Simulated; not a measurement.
Input

```yaml
crystal:
  lattice:
    - [3.3110877897, 0.0, 0.0]
    - [-1.6555438949, 2.8674861401, 0.0]
    - [0.0, 0.0, 10.5546161923]
  atoms:
    - { symbol: Sc, position: [0.0, 1.0, 1.0] }
    - { symbol: Sc, position: [0.0, 1.0, 0.5] }
    - { symbol: Sc, position: [0.3333333333, 0.6666666667, 0.25] }
    - { symbol: Sc, position: [0.6666666667, 0.3333333333, 0.75] }
hamiltonian:
  xc: blyp
  pseudopotentials:
    kind: paw
    paw:
      Sc: "pseudopotentials/Sc.paw"
basis:
  ecutwfc: 420
  fft_grid_basis: typed
kpoints:
  mp_grid: { grid: [12, 12, 4], shift: [0, 0, 0] }
magnetization:
  spin_polarized: false
scf:
  occupations: { method: fermi_dirac, width: 0.1 }
  lower_state_search: "off"
output:
  stress: true
```

Terminal output

```
Engine: dft, aarch64-unknown-linux-gnu
Pseudopotentials: kind: paw
Pseudopotential: Sc, paw, valence charge 11, recommended cutoff 420 eV (normal) 
Functional definition: BLYP
  parameter beta = 0.0042
  parameter a = 0.04918
  parameter b = 0.132
  parameter c = 0.2533
  parameter d = 0.349
  exchange = b88_x(beta = beta)
  correlation = lyp_c(a = a, b = b, c = c, d = d)
Crystal: 4 atoms, lattice volume = 100.211 Å³
Basis set: ecut = 420 eV, 2003 PW (Γ), exchange–correlation on 48×48×144 points (8 copies of the dense FFT grid, shifted against one another)
Bands: 27, of which v1, the nominal top of the filled ones, is band 22 counted from 1 (21 counted from 0)
Symmetry: 24 space group operations
Space group: P63/mmc (ITA 194), of the structure as read, at distance tolerance 4.6e-5 Å
k-points: 57 of 576
Non-local potential: Sc, projectors of the file, l = 0: 3, l = 1: 2, l = 2: 3, l = 3: 1
PAW form: soft (Blöchl's): semilocal exchange-correlation on the pseudo side does not see the compensation charge
PAW frozen core: Sc, regenerated for the run's functional, and the local potential with it (the file was generated under x = pbe(κ = 0.804, μ = 0.2195149727645171), c = pbe(β = 0.06672455060314922))
PAW one-centre angular grid: Sc, 590 points (default); XC on 64 Gauss nodes
Initial density: superposition of atomic densities (neutral atoms: chi_scale 0, normalization atom), corrected by the library's trained network
Initial wavefunctions: pseudopotential atomic-orbital guess
Functional: x = b88, c = lyp
SCF iter   1: F=—  HF=-8567.193166 eV  |F-HF|=—  |Δ(HF+E_count)|=         —  Δρ=7.99e-3  dr2=8.32e-2  ethr=1.77e-3  ⟨swp⟩=3.9  Hψ=12345  notcnv=0
automatic band count: the SCF goes on with 32 bands, as 27 were too few: the levels above may hold too much charge
SCF iter   2: F=—  HF=-8567.176480 eV  |F-HF|=—  |Δ(HF+E_count)|=   1.67e-2  Δρ=4.09e-3  dr2=2.35e-2  ethr=1.89e-4  ⟨swp⟩=2.0  Hψ=2998  notcnv=0
SCF iter   3: F=—  HF=-8567.172317 eV  |F-HF|=—  |Δ(HF+E_count)|=   4.16e-3  Δρ=8.53e-4  dr2=8.25e-4  ethr=5.35e-5  ⟨swp⟩=2.6  Hψ=2784  notcnv=0
SCF iter   4: F=—  HF=-8567.172563 eV  |F-HF|=—  |Δ(HF+E_count)|=   2.46e-4  Δρ=1.20e-4  dr2=1.22e-5  ethr=1.88e-6  ⟨swp⟩=2.2  Hψ=2371  notcnv=0
SCF iter   5: F=—  HF=-8567.172617 eV  |F-HF|=—  |Δ(HF+E_count)|=   5.43e-5  Δρ=2.68e-5  dr2=8.46e-7  ethr=2.78e-8  ⟨swp⟩=2.0  Hψ=2258  notcnv=0
SCF iter   6: F=-8567.172618 eV  HF=-8567.172618 eV  |F-HF|=3.79e-8  |Δ(HF+E_count)|=   8.68e-7  Δρ=6.82e-6  dr2=5.10e-8  ethr=2.27e-10  ⟨swp⟩=4.0  Hψ=5058  notcnv=0
SCF 1 converged in 6 iterations: F = -8567.172618 eV  dr2 = 5.10e-8
SCF converged after 6 iterations
Free energy (F): -8567.172618 eV
Harris-Foulkes:  -8567.172618 eV  (|F-HF|=3.79e-8)
Internal energy: -8566.917471 eV  (E = F + TS)
E sigma→0 (E₀):  -8567.045044 eV
Entropy (-TS):   -0.255148 eV (-63.787 meV/atom)
Fermi energy:    9.540028 eV
--- Per-component energies (eV) ---
  E_band       = -664.011999
  E_kinetic    = 1041.900277
  E_local      = -3413.064201  (includes V_loc(G=0)·N_el)
  E_nonlocal   = 336.547417
  E_hartree    = 1169.879897
  E_xc         = -408.509134
  E_vxc        = -505.199959  (∫ρ·V_xc dr)
  E_paw        = -3854.391374  (= ΣΔE_a)
  E_vpaw       = -463.960144  (= ΣTr[D̂ρ^β])
  E_aug_tail   = 0.000042  (compensation charges beyond the density's cutoff)
  E_ewald      = -3439.350538
  E_core_change = 0.070143  (= ΣΔE_core)
  E_smearing   = -0.255148  (= −TS)
  E_closure    = 0.000000  (closes the sum)
  Σ components = -8567.172618   (vs F -8567.172618, Δ=0.00e0)
--- Stress (GPa, compression-positive) ---
       -0.022584       0.000000       0.000000
        0.000000      -0.022584       0.000000
        0.000000       0.000000      -0.003478
  P = ⅓ Tr σ = -0.0162 GPa (-0.162 kbar)
```

Run time: the BLYP equation of state behind this (4 atoms in its input) needed 5.7 s of wall time on 2 threads of Arm Neoverse V1. The host was shared with other jobs. The program was a development build.
